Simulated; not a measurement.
Level of theory: DFT PBE, scalar-relativistic, plane waves, PAW. Settings: cutoff 420 eV, Γ-centred meshes spaced at most about 0.3 Å⁻¹, and about 0.25 Å⁻¹ or finer for metals (2π included), Gaussian smearing. No spin polarisation.

These are static total energies at zero pressure.

Question: Order these relaxed structures of Li₃B by energy, lowest first, with the energy over the lowest of them.
1. Space group Pm-3m (No. 221), cubic, a = 4.452 Å. Li is surrounded by 2 B at 2.23 Å; around B lie 6 Li at 2.23 Å.
2. Space group Fm-3m (No. 225), cubic, a = 5.649 Å. Li on a site of symmetry -43m is surrounded by 4 Li at 2.45 Å, 4 B at 2.45 Å and 6 Li at 2.82 Å; Li on a site of symmetry m-3m has 8 Li at 2.45 Å and 6 B at 2.82 Å; B has 8 Li at 2.45 Å and 6 Li at 2.82 Å.
3. Space group P6_3/m (No. 176), hexagonal, a = 6.132 Å, c = 3.423 Å. Li is surrounded by 3 B at 2.36–2.39 Å and 8 Li at 2.66–2.80 Å; B is surrounded by 9 Li at 2.36–2.39 Å.
4. Space group P6_3/mmc (No. 194), hexagonal, a = 5.179 Å, c = 4.097 Å. Li is surrounded by 2 Li at 2.37 Å, 4 B at 2.46–2.59 Å, 4 Li at 2.61 Å and 2 Li at 2.81 Å; B is surrounded by 12 Li at 2.46–2.59 Å.

Answer: 2 (0 meV/atom), 3 (29 meV/atom), 4 (45 meV/atom), 1 (337 meV/atom). Forms: cell 2 BiF3 (D0_3) type, Fm-3m; cell 3 P6_3/m; cell 4 Ni3Sn (D0_19) type, P6_3/mmc; cell 1 anti-ReO3 type, Pm-3m. Counting Li atoms around B (those within 1.25 times the shortest such distance or 1.15 times the sum of covalent radii; a plus sign parts nearer from farther groups): cell 2 has B 8+6; cell 3 has B 9; cell 4 has B 12; cell 1 has B 6. All come from invented guesses. The lowest form computed isn't among them: it has space group P2_1/m (No. 11), 14.3 Å³/atom and lies 0.40 eV/atom below the best shown. Even the lowest of the cells shown lies +0.36 eV/atom against the elements.

For metals, differences of a few meV/atom aren't resolved. Cells relaxed within their symmetry can be saddle points. Some candidate types were left out of the draw beforehand, so a known form may be missing.
